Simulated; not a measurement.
A generator proposed this cell of Al₂Cl.

```xyz
3
Lattice="3.0093 0.0000 0.0000 0.0000 3.0093 0.0000 0.0000 0.0000 6.2090" Properties=species:S:1:pos:R:3 pbc="T T T"
Al    1.5047    1.5047    1.8316
Al    1.5047    1.5047    4.3773
Cl    0.0000    0.0000    0.0000
```

The calculation used DFT PBE, scalar-relativistic, plane waves, PAW. Cutoff 420 eV; k points 6×6×4 on the computed 3-atom cell (Γ-centred); Gaussian smearing, width 0.10 eV; no spin polarisation.

Energies over the elements count from the elements' standard structures at the same level (Cl₂ as a molecule), with no fitted energy shifts.

Q: What does a single point on this coarse mesh give?

A: The pressure is 7.0 GPa (the mean over three directions, positive in compression), the largest force is 0.13 eV/Å, and the energy is +0.24 eV/atom against the elements. The shortest distance is 2.55 Å.

Q: Is it a good guess?

A: A fair one: relaxing gains about 0.11 eV/atom (the start's value is from the coarse mesh, so the gain is rough) in 9 ionic steps and ends at +0.13 eV/atom on the finer mesh. The symmetry stays P4/mmm (No. 123). The volume per atom grows by 15.2 %, from 18.7 to 21.6 Å³. The shortest distance goes from 2.55 Å (Al–Al) to 2.77 Å (Al–Al). Conventional cell: a = 3.058 Å, c = 6.925 Å. Al is surrounded by 1 Al at 2.77 Å, 4 Cl at 3.00 Å and 4 Al at 3.06 Å; Cl has 8 Al at 3.00 Å and 4 Cl at 3.06 Å.

The last run used a 16×16×8 mesh (in the run's order of axes) for its 3-atom cell and Gaussian smearing of 0.10 eV. An odd number of electrons in the primitive cell allows no gap without spin; a larger cell or a magnetic state could open one. The relaxation can't lower the symmetry of the start, and the grade says only how near the guess is to its own end. Symmetry constrained the relaxation, so the result can be a saddle point. Another cell of Al2Cl relaxed alike, in P-3m1, lies 266 meV/atom lower, so this cell isn't the stable form at this level.

Wall times with 3 atoms in the input, where recorded: PBE single point, 1.3 s; PBE cell relaxation (3 runs), 7.6 to 46 s each. They ran on one thread of Intel Xeon at 2.7 GHz. Launch command: `dft run input.yaml --threads 1 --pin off --max-ram 2560MiB --backend cpu --events-out ev --progress --plain --runs-dir out`. Each time covers all that its run computed. The hosts were shared, and the program was a development build.
